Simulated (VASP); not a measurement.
A run of VASP 6.6.1:

File INCAR:

```
PREC = Accurate ; ENCUT = 520
EDIFF = 1E-6 ; ISMEAR = 0
SIGMA = 0.04 ; LREAL = False
LASPH = True ; NELM = 100
ALGO = Normal ; ISIF = 2
LWAVE = False ; LCHARG = False
LDIPOL = True ; IDIPOL = 3
DIPOL = 0.5 0.5 0.379 ; GGA = PS
IVDW = 12 ; NBANDS = 20
```

Contents of KPOINTS:

```
Automatic mesh
0
Gamma
  12 12 1
```

POSCAR

```
MoS2
1.0
    3.1167683036      0.0000000000      0.0000000000
   -1.5583841518      2.6992005287      0.0000000000
    0.0000000000      0.0000000000     24.5200000000
S Mo
2 1
Direct
    0.6666666667      0.3333333333      0.3151632253
    0.6666666667      0.3333333333      0.4425077278
    0.3333333333      0.6666666667      0.3789647097
```

Potentials or basis: VASP PAW PBE potentials, release 64 (S, Mo_sv).

Command:

```sh
$ cat potpaw_PBE.64/S/POTCAR potpaw_PBE.64/Mo_sv/POTCAR > POTCAR
$ mpirun -np 1 vasp_std > vasp.out
```

Hardware: 1 thread of AMD EPYC 9R45 96-Core Processor (Zen 5), with other jobs on the host.

How long does it take, and how much memory?

It took 64 s on 1 thread of AMD EPYC 9R45 96-Core Processor (Zen 5), with other jobs on the host, peak memory 0.32 GiB. Counts: scf iterations 23, k points 19.
